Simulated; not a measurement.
# Y started on an In site and an O vacancy, 6.72 Å apart on the ideal sites in bixbyite In2O3, 79 atoms, charge −1

Method: DFT, PBEsol, PAW, plane waves.

Command:

```sh
dft run in.yaml --threads 8 --pin off --max-ram 118750MiB --runs-dir r --events-out ev --progress --plain --backend cuda --devices 0, --max-vram 170GiB
```

The input less its lattice and atoms (starting moments on atoms near the defect: 1 μB in all):

```yaml
crystal:
  symmetry: { detect: false }
kpoints:
  mp_grid: { grid: [1, 1, 1], shift: [0.25, 0.25, 0.25] }
hamiltonian:
  xc: pbesol
total_charge: -1
magnetization:
  spin_polarized: true
scf:
  occupations: { method: fermi_dirac, width: 0.01 }
relax:
  f_tol: 0.03
  max_steps: 80
  escape_saddle: false
  adjacent_minimum: "off"
output:
  forces: true
  eigenvalues: true
  populations: true
  charged_corrections: { epsilon: 9 }
```

Start:

```
In O Y
1.0
    10.16144    0.00000    0.00000
     0.00000   10.16144    0.00000
     0.00000    0.00000   10.16144
In O Y
31 47 1
Direct
  0.24861 0.25044 0.24819
  0.46762 0.00037 0.25043
  0.03734 0.99855 0.75051
  0.24894 0.46583 0.99927
  0.75357 0.03668 0.00030
  0.00106 0.25199 0.46636
  0.00002 0.75029 0.03597
  0.03803 0.50208 0.24884
  0.24959 0.03422 0.50016
  0.49862 0.24951 0.03953
  0.75035 0.53414 0.00408
  0.24905 0.96405 0.00226
  0.50017 0.25318 0.53248
  0.53165 0.00179 0.74955
  0.96632 0.00005 0.25170
  0.74670 0.25071 0.25085
  0.74899 0.47137 0.50100
  0.25136 0.53054 0.49994
  0.00296 0.75120 0.53611
  0.99652 0.25069 0.96366
  0.25075 0.75090 0.25029
  0.50234 0.75117 0.46460
  0.24826 0.24984 0.74958
  0.46964 0.50114 0.74914
  0.74710 0.74902 0.75313
  0.24884 0.75208 0.75266
  0.75085 0.74952 0.25058
  0.74683 0.25025 0.75418
  0.96710 0.50067 0.74808
  0.75017 0.96560 0.50039
  0.50007 0.74894 0.96621
  0.38735 0.15370 0.38571
  0.61145 0.34643 0.38145
  0.10893 0.15455 0.61896
  0.38024 0.39010 0.15382
  0.38285 0.61440 0.34482
  0.62053 0.11283 0.15360
  0.15435 0.38233 0.39091
  0.34587 0.38055 0.61163
  0.15472 0.61756 0.10867
  0.10947 0.34237 0.11783
  0.11450 0.10856 0.34509
  0.34391 0.11918 0.11265
  0.60826 0.65559 0.11687
  0.38780 0.84591 0.11721
  0.84613 0.88434 0.10855
  0.65343 0.38442 0.11105
  0.65729 0.11943 0.61429
  0.84564 0.11785 0.38808
  0.37997 0.11014 0.65288
  0.89344 0.34431 0.61783
  0.89262 0.15574 0.11544
  0.88283 0.39110 0.34723
  0.88251 0.60860 0.15502
  0.11141 0.85068 0.88130
  0.11767 0.60953 0.65531
  0.11962 0.38997 0.84795
  0.10766 0.65440 0.38322
  0.61802 0.88902 0.34675
  0.11908 0.89213 0.15315
  0.34317 0.87798 0.38927
  0.15324 0.88351 0.61097
  0.34675 0.61937 0.88964
  0.38940 0.34751 0.88391
  0.60808 0.15085 0.88179
  0.15663 0.11886 0.88724
  0.88903 0.65336 0.87835
  0.88494 0.88912 0.65083
  0.65149 0.87841 0.89094
  0.61450 0.84743 0.61701
  0.39185 0.65409 0.61583
  0.88762 0.84324 0.38195
  0.61741 0.61048 0.84359
  0.61526 0.38880 0.65737
  0.38223 0.89119 0.84121
  0.84181 0.61811 0.61106
  0.65684 0.61672 0.39193
  0.84638 0.38299 0.89013
  0.53692 0.49940 0.24727
```

Steps:

| step | energy less the first (eV) | largest force component (eV/Å) |
| --- | --- | --- |
| start | 0.000 | 0.997 |
| 1 | -0.660 | 0.423 |
| 2 | -0.826 | 0.081 |
| 3 | -0.833 | 0.033 |
| 4 | -0.834 | 0.043 |
| 5 | -0.834 | 0.031 |
| 6 | -0.835 | 0.004 |

End:

```xyz
79
Lattice="10.1614 0.0000 0.0000 0.0000 10.1614 0.0000 0.0000 0.0000 10.1614" Properties=species:S:1:pos:R:3 pbc="T T T"
In    2.5315    2.5346    2.5318
In    4.7196   10.1602    2.5489
In    0.2393    0.0725    7.6606
In    2.5452    4.7497   10.1596
In    7.5966    0.3001    0.0334
In    0.0095    2.5474    4.7173
In    0.0019    7.6143    0.3411
In    0.3425    5.0971    2.5525
In    2.5284    0.3539    5.1026
In    5.0839    2.5150    0.3125
In    7.6374    5.4077   10.1457
In    2.5290    9.8149    0.0023
In    5.0909    2.5380    5.4261
In    5.4312   10.1549    7.6165
In    9.8238   10.1536    2.5399
In    7.6325    2.5305    2.5160
In    7.6364    4.7435    5.0939
In    2.5240    5.4413    5.0960
In    0.0015    7.6514    5.4476
In    0.0377    2.5772    9.8318
In    2.5156    7.6383    2.5640
In    5.0633    7.6434    4.7602
In    2.5490    2.5523    7.6104
In    4.7468    5.0844    7.6133
In    7.6119    7.6046    7.6185
In    2.5316    7.6529    7.6315
In    7.6310    7.6164    2.5648
In    7.6752    2.5142    7.5852
In    9.8421    5.0897    7.6151
In    7.6116    9.8206    5.0631
In    5.0773    7.6204    9.8261
O     3.9582    1.5785    3.8837
O     6.2287    3.4864    3.8891
O     1.1178    1.5986    6.2799
O     3.8486    3.9375    1.5403
O     3.8361    6.2218    3.5342
O     6.2729    1.1004    1.5645
O     1.5734    3.8932    3.9604
O     3.5274    3.8934    6.1861
O     1.5690    6.2861    1.1246
O     1.0983    3.5262    1.2116
O     1.1970    1.1182    3.5069
O     3.5120    1.1920    1.1039
O     6.2255    6.6605    1.1884
O     3.9549    8.5836    1.2124
O     8.5945    8.9453    1.1356
O     6.6707    3.8349    1.0545
O     6.6601    1.1948    6.1874
O     8.5969    1.2005    3.9290
O     3.8920    1.1246    6.6604
O     9.0741    3.5249    6.2648
O     9.0376    1.5339    1.1134
O     8.9549    3.9642    3.4978
O     8.9542    6.1907    1.5719
O     1.0983    8.6155    8.9698
O     1.2070    6.2218    6.6602
O     1.2290    3.9875    8.5886
O     1.0865    6.6658    3.8969
O     6.2702    9.0443    3.5076
O     1.1944    9.0491    1.5726
O     3.4952    8.9782    3.9857
O     1.5257    9.0119    6.2451
O     3.5165    6.2869    9.0455
O     3.9874    3.5022    8.9476
O     6.2830    1.5448    8.9517
O     1.5364    1.2217    9.0558
O     9.0486    6.6289    8.9646
O     8.9200    9.0648    6.6684
O     6.6505    8.9497    9.0472
O     6.1911    8.6004    6.2896
O     3.9582    6.6661    6.2983
O     9.0469    8.6062    3.8959
O     6.2854    6.1865    8.5980
O     6.3073    3.9467    6.6636
O     3.8840    9.0615    8.6070
O     8.6115    6.2848    6.2096
O     6.6609    6.3161    4.0317
O     8.6286    3.8377    9.0245
Y     5.4227    5.0804    2.5442
```

The run converged.

Time: 11 s of wall time on one NVIDIA GB200 with 8 processor threads, on a host shared with other runs; peak host memory 2.1 GiB.

Problem. How much energy did the relaxation gain, and which atom moved most?

Solution. 0.83 eV in 6 steps, from a start with small random displacements; atom 3 (In) moved 0.17 Å, the median atom 0.04 Å (drift of the whole cell removed).

The moment started at 1 μB and ended at 0.9 μB; no other spin state is shown. The one k point has no symmetry partners, which can distort the end along one axis.
